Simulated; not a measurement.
## Property card for HfTi$_{2}$O$_{6}$

Level of theory: DFT PBE, scalar-relativistic, plane waves, PAW.

Settings: cutoff 420 eV, Γ-centred mesh 6×6×4 on the computed 9-atom cell, Gaussian smearing of 0.02 eV; no spin polarisation.

The structure is relaxed at this level of theory with its symmetry kept, and needn't be the ground state of this composition.

```yaml
crystal:
  lattice:
    - [5.17676, -2.90495, 0.03339]
    - [5.17676, 2.90495, 0.03339]
    - [-0.05223, 0.00000, 6.47598]
  atoms:
    - { symbol: Hf, position: [0.49867, 0.50133, 0.00000] }
    - { symbol: Ti, position: [0.00057, 0.49937, 0.33762] }
    - { symbol: Ti, position: [0.50063, 0.99943, 0.66238] }
    - { symbol: O, position: [0.79945, 0.42282, 0.17511] }
    - { symbol: O, position: [0.78398, 0.77906, 0.50234] }
    - { symbol: O, position: [0.42050, 0.80193, 0.82531] }
    - { symbol: O, position: [0.57718, 0.20055, 0.82489] }
    - { symbol: O, position: [0.22094, 0.21602, 0.49766] }
    - { symbol: O, position: [0.19807, 0.57950, 0.17469] }
```

| Item | Value |
| --- | --- |
| Space group | C2 (No. 5) |
| Volume per atom | 146.1 bohr³ |
| Formation energy from the elements' standard states (uncorrected) | -3.081 eV/atom |
| Kohn–Sham band gap | 3.71 eV, indirect from A to Γ |
| Orbital (Löwdin) character of the top 1 eV of the valence band | O 2p 93 % |
| Orbital (Löwdin) character of the lowest 1 eV of the conduction band | Ti 3d 76 %, O 2p 10 %, Hf 5d 8 % |
| Electron masses at the edge by direction of the standard setting (m_e; one valley, along these axes only; no spin-orbit coupling) | x: 2.6; y: 0.71; z: 1.8 |
| Hole masses at the edge by direction of the standard setting (m_e; one valley, along these axes only; no spin-orbit coupling) | x: 2.3; y: 1.2; z: 2.3 |
| Bader charge by site (e) | Hf (1 in the cell) 2.56, Ti (2 in the cell) 2.21, O (2 in the cell) -1.19, O (2 in the cell) -1.12, O (2 in the cell) -1.19 |

Spin-orbit coupling is left out, which matters for the bands of heavy elements.

A magnetic start lost its moments in a first run, so spin was left out; other magnetic orders weren't tried.

The cell was found from a structure generator's guess, not taken from experiment. Kohn–Sham gaps at this level usually fall short of measured ones. Löwdin shares on free-atom orbitals overweight diffuse shells in the empty bands.

Wall time of the runs with 9 atoms in the input, where recorded: PBE single point (2 runs), 56 s to 2.6 min each; PBE cell relaxation, 5.8 min. They ran on 4 threads of Intel Xeon at 2.5 GHz (Skylake/Cascade Lake). Launch command: `dft run input.yaml --threads 4 --pin off --max-ram 8192MiB --backend cpu --events-out ev --progress --plain --runs-dir out`. The times give a sense of scale, and aren't a controlled comparison. The hosts were shared with other jobs. The program was a development build.
